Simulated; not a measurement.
Method: DFT PBE, scalar-relativistic, plane waves, PAW. All cells share a 420 eV cutoff and Γ-centred k meshes spaced about 0.3 Å⁻¹ or finer (0.25 for metals, 2π included). No spin polarisation.

These are static total energies at zero pressure.

Compare these two cells of NaGa4, each relaxed at this level.

A.

```
Na Ga
1.0
     4.41338    0.00000    0.00000
    -2.20669    3.82210    0.00000
     0.00000    0.00000    6.87255
Na Ga
1 4
Direct
  0.00000 0.00000 0.00000
  0.33333 0.66667 0.69806
  0.66667 0.33333 0.69806
  0.66667 0.33333 0.30194
  0.33333 0.66667 0.30194
```

B.

```
Na Ga
1.0
     3.02496    0.00000    0.00000
     0.00000    3.02496    0.00000
     0.00000    0.00000   11.10928
Na Ga
1 4
Direct
  0.00000 0.00000 0.00000
  0.50000 0.50000 0.78489
  0.50000 0.50000 0.21511
  0.00000 0.00000 0.38443
  0.00000 0.00000 0.61557
```

Question: Which would you expect to be lower, and how large is the difference?

Answer: They are level within the accuracy (4 meV/atom apart, with B the lower in these runs). A has space group P6/mmm (No. 191), 23.2 Å³/atom and no gap on its mesh; B has space group P4/mmm (No. 123), 20.3 Å³/atom and no gap. Counting all near atoms (those within 1.25 times the shortest distance at each site; a plus sign parts nearer from farther groups; a slash parts the counts of unlike sites), A has Na 12, Ga 4 and B has Na 12, Ga 1+8/12. Both come from trial cells of a structure search, whose lowest cell (I4/mmm, 20.7 Å³/atom) lies 109 meV/atom below the lower of the two. The part of the Crystallography Open Database at hand lists NaGa4 in space group No. 139, which no cell shown has.

For metals, differences of a few meV/atom aren't resolved. Cells relaxed within their symmetry can be saddle points. Some structure types and database cells were kept out of the candidates from the start, so a known form may be missing.

Timing: 3 of the runs behind this (PBE cell relaxation; inputs of 5 atoms) took 26 to 96 s of wall time each, on one thread of Intel Xeon at 2.7 GHz. Launch command: `dft run input.yaml --threads 1 --pin off --max-ram 2560MiB --backend cpu --events-out ev --progress --plain --runs-dir out`. The hosts were shared, so the times are rough. The program was a development build.
